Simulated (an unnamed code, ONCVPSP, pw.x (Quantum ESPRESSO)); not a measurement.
# C (Z = 6): does the ONCV potential hold in the solid?

ONCVPSP 4.0.1.1 (patched build) input, shortened (lines: element, Z, core and valence counts, functional; n l f; lmax; l rc ep ncon nbas qcut; lloc lpopt rc5 dvloc0; l nproj debl; icmod fcfact rcfact), PBEsol, scalar-relativistic:

```
  C 6.00    1    2  -116133      upf
    1    0    2.00
    2    0    2.00
    2    1    2.00
    2
    0    1.00    0.00    3    8    6.50
    1    2.15    0.00    3    8    5.50
    2    1.65    0.08    5    8    5.30
    4    1    0.95    6.00
    0    2    2.20
    1    2    3.90
    2    2    0.30
    0    0.00    0.00
```

Crystal test: fcc C in pw.x 7.5, no spin, 18³ k-points, Fermi–Dirac smearing 0.01 Ry, cutoffs 105/420 Ry. The reference is all-electron LAPW (unnamed code) with the same functional, mesh and smearing; V0 and B0 come from Birch–Murnaghan fits to the pressures at five volumes. Errors are pseudo minus all-electron; Δ is the rms difference of the E(V) curves that follow from these fits, minima aligned, over ±6 % about the mean V0. Mesh and smearing are coarse, so the numbers serve the comparison and aren't converged zero-temperature values; the lattice is a test structure that the element need not adopt.

All-electron: a0 = 3.037 Å (V0 = 7.00 Å³/atom), B0 = 172.8 GPa.

Task: How far does the potential miss the all-electron equation of state?

Result: mean pressure error (GPa): +0.56; a0 (Å): 3.039; a0 error (%): +0.09; B0 error (%): -4.8; Δ (meV/atom): 0.7. The largest radius (2.15 bohr) exceeds half the bond length (2.04 bohr), so the spheres overlap, which is one possible source of error among others.

```json
{"V (Å³/atom)": "6.796", "P all-electron (GPa)": "5.38", "P pseudo (GPa)": "5.61"}
{"V (Å³/atom)": "6.975", "P all-electron (GPa)": "0.61", "P pseudo (GPa)": "1.04"}
{"V (Å³/atom)": "7.154", "P all-electron (GPa)": "-3.62", "P pseudo (GPa)": "-3.03"}
{"V (Å³/atom)": "7.333", "P all-electron (GPa)": "-7.38", "P pseudo (GPa)": "-6.66"}
{"V (Å³/atom)": "7.512", "P all-electron (GPa)": "-10.73", "P pseudo (GPa)": "-9.90"}
```

Task: At the middle volume, how do free energy and pressure move when the wave cutoff is lowered (ecutrho kept at four times it)?

Result:

```
cutoff (Ry)  shift of F (meV/atom)  shift of P (GPa)
         47                   +8.4             -0.71
         63                   +5.5             -0.17
         84                   +0.9             -0.17
```

The run at the middle volume (195 k-points, 5 iterations) took about 28 s on one core of a shared host (Neoverse-N1, 64 threads, 124 GiB, load 54).
